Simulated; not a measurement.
The calculation used DFT PBE, scalar-relativistic, plane waves, PAW. Settings: cutoff 420 eV, Γ-centred meshes spaced at most about 0.3 Å⁻¹, and about 0.25 Å⁻¹ or finer for metals (2π included), Gaussian smearing. No spin polarisation.

All energies are static (0 K, no zero-point motion).

Two forms of Sr4HfO were relaxed alike.

A.

```cif
data_structure
_symmetry_space_group_name_H-M 'P4/mmm'
_symmetry_Int_Tables_number 123
_cell_length_a 4.8371
_cell_length_b 4.8371
_cell_length_c 9.2427
_cell_angle_alpha 90.000
_cell_angle_beta 90.000
_cell_angle_gamma 90.000
_cell_volume 216.26
loop_
_atom_site_label
_atom_site_type_symbol
_atom_site_symmetry_multiplicity
_atom_site_Wyckoff_symbol
_atom_site_fract_x
_atom_site_fract_y
_atom_site_fract_z
_atom_site_occupancy
Sr1 Sr 2 h 0.50000 0.50000 0.81366 1
Sr2 Sr 2 e 0.50000 0.00000 0.50000 1
Hf1 Hf 1 a 0.00000 0.00000 0.00000 1
O1 O 1 d 0.50000 0.50000 0.50000 1
```

B.

```cif
data_structure
_symmetry_space_group_name_H-M 'F-43m'
_symmetry_Int_Tables_number 216
_cell_length_a 10.7141
_cell_length_b 10.7141
_cell_length_c 10.7141
_cell_angle_alpha 90.000
_cell_angle_beta 90.000
_cell_angle_gamma 90.000
_cell_volume 1229.88
loop_
_atom_site_label
_atom_site_type_symbol
_atom_site_symmetry_multiplicity
_atom_site_Wyckoff_symbol
_atom_site_fract_x
_atom_site_fract_y
_atom_site_fract_z
_atom_site_occupancy
Sr1 Sr 16 e 0.12593 0.12593 0.87407 1
Hf1 Hf 4 c 0.25000 0.25000 0.25000 1
O1 O 4 d 0.25000 0.25000 0.75000 1
```

Question: Which would you expect to be lower, and how large is the difference?

Answer: A is lower, by 269 meV/atom. A has space group P4/mmm (No. 123), 36.0 Å³/atom and no gap on its mesh; B has space group F-43m (No. 216), 51.2 Å³/atom and no gap. Counting Hf or Sr atoms around O (for each partner element, those within 1.25 times its shortest distance or 1.15 times the sum of covalent radii, where it is the nearest in units of that sum or under 1.3; a plus sign parts groups by distance over the sum of covalent radii), A has O 4+2 and B has O 4. The denser one is the lower, and pressure would at first widen the difference. Both come from invented guesses. The lowest form computed isn't among them: it has space group P-6m2 (No. 187), 32.2 Å³/atom and lies 250 meV/atom below the best shown.

These runs have no spin–orbit coupling, which can matter for Hf. Cells relaxed within their symmetry can be saddle points. Some types were kept out of the candidates beforehand, so the set may lack a known form.
